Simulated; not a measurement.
**AlAs (F-43m): from the first guess to the electronic structure**

Aim: bring AlAs (F-43m) to zero pressure, then compute its bands, density of states and charges.

Method: DFT PBE, scalar-relativistic, plane waves, PAW.

2 further runs of the same task are left out: 1 that didn't finish, 1 set aside as unsound or not needed. Runs told in other sessions of the task aren't counted.

### Step 1. The system as given

It takes space group F-43m (No. 216, cubic). Conventional cell: a = 5.680 Å, b = 5.680 Å, c = 5.680 Å, α = 90.00°, β = 90.00°, γ = 90.00°. Around Al (site symmetry -43m) lie 4 As at 2.46 Å. As (site symmetry -43m) is surrounded by 4 Al at 2.46 Å.

Coordinates:

```xyz
2
Lattice="0.0000 2.8398 2.8398 2.8398 0.0000 2.8398 2.8398 2.8398 0.0000" Properties=species:S:1:pos:R:3 pbc="T T T"
Al    0.0000    0.0000    0.0000
As    4.2597    4.2597    4.2597
```

### Step 2. The first run

Contents of input.yaml:

```yaml
crystal:
  lattice:
    - [0.0, 2.8398033913, 2.8398033913]
    - [2.8398033913, 0.0, 2.8398033913]
    - [2.8398033913, 2.8398033913, 0.0]
  atoms:
    - { symbol: Al, position: [0.0, 0.0, 0.0] }
    - { symbol: As, position: [0.75, 0.75, 0.75] }
basis:
  ecutwfc: 420
  ecutrho_ratio: 4
kpoints:
  mp_grid: { grid: [10, 10, 10] }
hamiltonian:
  xc: pbe
scf:
  occupations: { method: gaussian, width: 0.05 }
output:
  forces: true
  stress: true
  eigenvalues: true
```

Command:

```console
dft run input.yaml --threads 2 --pin off --max-ram 2662MiB --backend cpu --events-out ev --progress --plain --runs-dir out
```

The runs that follow: Next volume: 23.180 Å³/atom; A step to a new volume; The electronic structure.

What does the calculation give? Wanted: space group; conventional cell; volume; pressure; gap; Bader charges; highest ELF outside the cores.

The runs gave:

| quantity | value |
| --- | --- |
| space group | F-43m (No. 216) |
| conventional cell | a = 5.729 Å, b = 5.729 Å, c = 5.729 Å, α = 90.00°, β = 90.00°, γ = 90.00° |
| volume | 23.499 Å³/atom |
| pressure | 0.00 GPa |
| gap | 1.50 eV on the path, indirect |
| Bader charges | Al +1.95; As -1.95 e |
| highest ELF outside the cores | 0.92, about 1.0 Å from Al |

What this shows: Over the 3 runs shown the cell moved from 22.90 to 23.50 Å³/atom, a change of +2.6 %, where the pressure is zero within 0.01 GPa. It has an indirect gap of 1.50 eV on the path (valence top at Γ, conduction bottom at X); the top 1 eV of the valence band is led by As 4p (80 % of the projected weight), the lowest 1 eV of the conduction band by Al 3p (55 % of the projected weight). It is the Kohn-Sham gap of a semilocal functional; such gaps usually fall short of measured ones. Bader charges reach 1.9 e, yet ELF peaks on the Al–As line (0.92): the bond is polar, with a covalent part. The Bader partition leaves Al most positive, at +1.95 e. Measured lattice constant a of AlAs: 5.66139 Å (291 K; a printed reference work, data compilation). This calculation gives 5.729 Å (+1.2 %). The calculation is for 0 K without zero-point motion.

**Sources of the measured values.**

From a printed reference work, data compilation, for a bulk crystal of AlAs at 291 K: lattice constant a 5.66139 Å.

Timing: 4 timed runs behind this (PBE single point; inputs of 2 atoms) needed 1.2 to 15 s of wall time each, on 2 threads of Arm Neoverse V2. The hosts were shared, and the program was a development build.
